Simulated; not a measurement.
Computed with DFT PBE, scalar-relativistic, plane waves, PAW. All cells share a 420 eV cutoff and Γ-centred k meshes spaced at most about 0.3 Å⁻¹ (about 0.25 or finer for metals, 2π included). Spin is collinear.

These are static total energies at zero pressure.

Two relaxed structures of Ba₄Nb:

A. (parallel moments up to 1.3 μB)

```
CELL_PARAMETERS angstrom
-3.19867 3.19867 6.19929
3.19867 -3.19867 6.19929
3.19867 3.19867 -6.19929
ATOMIC_POSITIONS crystal
Ba 0.25913 0.25913 0.00000
Ba 0.74087 0.74087 0.00000
Ba 0.50000 0.00000 0.50000
Ba 0.00000 0.50000 0.50000
Nb 0.00000 0.00000 0.00000
```

B. (parallel moments up to 1.5 μB)

```
CELL_PARAMETERS angstrom
5.28903 -6.19077 0.00000
5.28903 6.19077 0.00000
0.00000 0.00000 4.08993
ATOMIC_POSITIONS crystal
Ba 0.78893 0.21107 0.50000
Ba 0.21107 0.78893 0.50000
Ba 0.29543 0.29543 0.00000
Ba 0.70457 0.70457 0.00000
Nb 0.00000 0.00000 0.00000
```

Question: Which is lower in energy, and by how much?

Answer: A is lower, by 29 meV/atom. A has space group I4/mmm (No. 139), 50.7 Å³/atom and no gap on its mesh; B has space group Cmmm (No. 65), 53.6 Å³/atom and no gap. Counting all near atoms (those within 1.25 times the shortest distance at each site; a plus sign parts nearer from farther groups; a slash parts the counts of unlike sites), A has Ba 1/2, Nb 6 and B has Ba 1/2+2, Nb 6. The denser one is the lower, and pressure would at first widen the difference. Even the lower one lies +0.61 eV/atom against the reference forms of the elements (uncorrected), so neither is stable at this level. In A, around Ba on a site of symmetry 4mm lie 1 Nb at 3.21 Å and 12 Ba at 4.38–4.53 Å; Ba on a site of symmetry mmm has 2 Nb at 3.20 Å and 12 Ba at 4.38–4.53 Å; Nb has 6 Ba at 3.20–3.21 Å. In B, around Ba on a site of symmetry m2m lie 2 Nb at 3.32 Å, 2 Ba at 4.09 Å and 8 Ba at 4.56–4.65 Å; around Ba on a site of symmetry 2mm lie 1 Nb at 3.13 Å and 11 Ba at 4.09–4.65 Å; around Nb lie 2 Ba at 3.13 Å, 4 Ba at 3.32 Å and 2 Nb at 4.09 Å. Both come from invented guesses.

The k mesh leaves some 4 meV/atom of noise in the energy of each metallic cell. Another magnetic order may lie lower. Cells relaxed within their symmetry can be saddle points.
